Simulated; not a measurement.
# Ir, diamond: geometry optimisation

The calculation used DFT, BLYP, plane waves (420 eV) with PAW, scalar-relativistic. (PAW data from PBE, frozen cores regenerated.)

k-point mesh 10×10×10, Fermi-Dirac smearing 0.1 eV, no spin polarisation. Cell and atoms relax.

Starting structure:

```yaml
crystal:
  lattice:
    - [0.0, 2.6731374252, 2.6731374252]
    - [2.6731374252, 0.0, 2.6731374252]
    - [2.6731374252, 2.6731374252, 0.0]
  atoms:
    - { symbol: Ir, position: [0.125, 0.125, 0.125] }
    - { symbol: Ir, position: [0.875, 0.875, 0.875] }
hamiltonian:
  xc: blyp
  pseudopotentials:
    kind: paw
    paw:
      Ir: "pseudopotentials/Ir.paw"
basis:
  ecutwfc: 420
  fft_grid_basis: typed
kpoints:
  mp_grid: { grid: [10, 10, 10], shift: [0, 0, 0] }
magnetization:
  spin_polarized: false
scf:
  occupations: { method: fermi_dirac, width: 0.1 }
relax:
  max_steps: 60
  f_tol: 0.01
  cell: {}
output:
  write_density: true
  write_potential: true
  elf: true
  volumetric_format: npy
```

Task: What cell does the relaxation end in?

Result: Fd-3m with a = 5.658 Å; 22.64 Å³ per atom against 19.10 at the start (18.5 %).

Task: How much energy does the relaxation gain?

Result: 384.8 meV per atom.

The BLYP relaxation behind this (2 atoms in its input) took 6.5 s on 2 threads of Intel Xeon Platinum 8259CL (Skylake/Cascade Lake). The host was shared with other jobs. The program was a development build.
